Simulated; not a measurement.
The elements of this relaxed trial crystal are hidden behind letters.

```
lattice vectors (Å)
  -1.7421    1.7421    7.3931
   1.7421   -1.7421    7.3931
   1.7421    1.7421   -7.3931
fractional positions
X 0.5000 0.5000 0.0000
Z 0.8312 0.8312 0.0000
Z 0.1688 0.1688 0.0000
Q 0.9128 0.4128 0.5000
Q 0.5872 0.0872 0.5000
Q 0.2500 0.7500 0.5000
Q 0.0872 0.5872 0.5000
Q 0.7500 0.2500 0.5000
Q 0.4128 0.9128 0.5000
```

These are results of an electronic-structure code, DFT PBE, scalar-relativistic, plane waves, PAW, not measurements. Plane waves to 420 eV, a 12×12×12 mesh through Γ for the 9-atom cell and 0.02 eV Gaussian smearing; no spin polarisation.

```
Space group                                 : I4/mmm (No. 139)
Conventional cell                           : a = 3.484 Å, c = 14.786 Å
Volume per atom                             : 9.97 Å³
Density                                     : 6.85 g/cm³
Formation energy                            : −2.921 eV/atom
Gap on the 12×12×12 mesh of the 9-atom cell : 1.25 eV
```

Energies are uncorrected and count from the elements' standard states at the same level.

**Question.** X is a d-block element of period 6, Z is a d-block element of period 4 and Q is a p-block element of period 2. Which elements are they?

**Answer.** X = Hf, Z = Ti, Q = O, so the formula is HfTi2O6. Density times volume gives a mean mass of 6.85 × 9.97/1.6605 = 41.1 u per atom, and this set has 41.1 u. Hf is surrounded by 8 O at 2.17 Å, 4 Hf at 3.48 Å and 8 Ti at 3.51 Å; around Ti lie 8 O at 2.12 Å, 8 Ti at 3.44–3.48 Å and 4 Hf at 3.51 Å; O on a site of symmetry 2mm is surrounded by 2 Ti at 2.12 Å, 2 Hf at 2.17 Å and 6 O at 2.41–2.58 Å; 1 more site not described. Other sets within the hints have nearly the same mass, so mass alone doesn't settle it; this one was computed.

Spin–orbit coupling, which can matter for Hf, is left out. Kohn–Sham gaps at this level usually fall short of measured ones. Symmetry constrained the relaxation, so the result can be a saddle point. Another cell of HfTi2O6 relaxed alike, in P-3m1, lies 16 meV/atom lower, so this cell isn't the stable form at this level.

Wall times with 9 atoms in the input, where recorded: PBE single point, 85 s; PBE cell relaxation (3 runs), 1.9 to 7.6 min each. They ran on one thread of Intel Xeon at 2.5 GHz (Skylake/Cascade Lake). Launch command: `dft run input.yaml --threads 1 --pin off --max-ram 2560MiB --backend cpu --events-out ev --progress --plain --runs-dir out`. The times give a sense of scale, and aren't a controlled comparison. The hosts were shared, so the times are rough. The program was a development build.
